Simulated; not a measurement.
CsRe:

```xyz
2
Lattice="0.0000 3.4223 3.4223 3.4223 0.0000 3.4223 3.4223 3.4223 0.0000" Properties=species:S:1:pos:R:3 pbc="T T T"
Cs    1.7112    1.7112    1.7112
Re    3.4223    3.4223    3.4223
```

The cell was built by a generator and needn't be a form met in nature.

Base run:

| Item | Value |
| --- | --- |
| Program | unnamed code |
| Functional | RPBE |
| Potentials or basis | built-in PAW |
| Cutoff | 420 eV (not typed: the program's choice for these potentials) |
| k mesh | 7 × 7 × 7 |
| Occupations | fermi-dirac, width 0.05 eV |
| Spin | no spin polarisation |

Its results: band gap on the k mesh none (metal or under the smearing width); pressure -0.2 GPa.

Task: The run is repeated on the same cell with these changes: functional from RPBE to PBE. What comes out?

Result: Band gap on the k mesh none (metal or under the smearing width); pressure -1.5 GPa.

PBE binds more tightly than RPBE, so the same cell stands under less pressure.

Caveats: spin-orbit coupling is left out, which moves the levels of the heavy elements (some runs); the PAW data sets come from PBE, with cores solved anew for the run's functional, which leaves a small shift of forces and pressure (some runs).

Wall-clock times with 2 atoms in the input: PBE single point, 1.4 s; RPBE band structure, 5.5 s. They ran on 2 threads of Arm Neoverse V2. The times give a sense of scale, and aren't a controlled comparison. The hosts were shared, so the times are rough. The program was a development build.
